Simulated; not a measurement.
# Al3O2 (R-3m)

The calculation used DFT PBE, scalar-relativistic, plane waves, PAW.

Cutoff 420 eV; k points 12×12×12 on the computed 5-atom cell (Γ-centred); Gaussian smearing, width 0.10 eV; no spin polarisation.

The structure is relaxed at this level of theory with its symmetry kept, and needn't be the ground state of this composition.

```cif
data_structure
_symmetry_space_group_name_H-M 'P 1'
_symmetry_Int_Tables_number 1
_cell_length_a 4.1749
_cell_length_b 4.1749
_cell_length_c 4.1749
_cell_angle_alpha 90.346
_cell_angle_beta 90.346
_cell_angle_gamma 90.346
_cell_volume 72.76
loop_
_atom_site_label
_atom_site_type_symbol
_atom_site_fract_x
_atom_site_fract_y
_atom_site_fract_z
_atom_site_occupancy
Al1 Al 0.00000 0.00000 0.50000 1
Al2 Al 0.50000 0.00000 0.00000 1
Al3 Al 0.00000 0.50000 0.00000 1
O1 O 0.72725 0.72725 0.72725 1
O2 O 0.27275 0.27275 0.27275 1
```

```json
{"Space group": "R-3m (No. 166)", "Volume per atom": "14.55 Å³", "Formation energy from the elements' standard states (uncorrected)": "-1.022 eV/atom", "Kohn–Sham band gap": "none (metal)", "Density of states at the Fermi level": "4.9 states/eV per cell", "Orbital (Löwdin) character within 0.5 eV of the Fermi level": "Al 3p 51 %, O 2p 27 %, Al 3s 17 %", "Bader charge by site (e)": "Al (3 in the cell) 1.21, O (2 in the cell) -1.81"}
```

Spin polarisation was left out, and a magnetic state may lie lower.

Another cell of Al3O2 relaxed alike, in P-3m1, lies 0.74 eV/atom lower, so this cell isn't the stable form at this level.

The cell was found from a structure generator's guess, not taken from experiment. Löwdin shares on free-atom orbitals overweight diffuse shells.

Wall-clock times with 5 atoms in the input, where recorded: PBE cell relaxation (2 runs), 41 to 48 s each; PBE single point, 91 s. They ran on one thread of Intel Xeon 6975P-C (Granite Rapids). Launch command: `dft run input.yaml --threads 1 --pin off --max-ram 2560MiB --backend cpu --events-out ev --progress --plain --runs-dir out`. Each time covers all that its run computed. The hosts were shared with other jobs. The program was a development build.
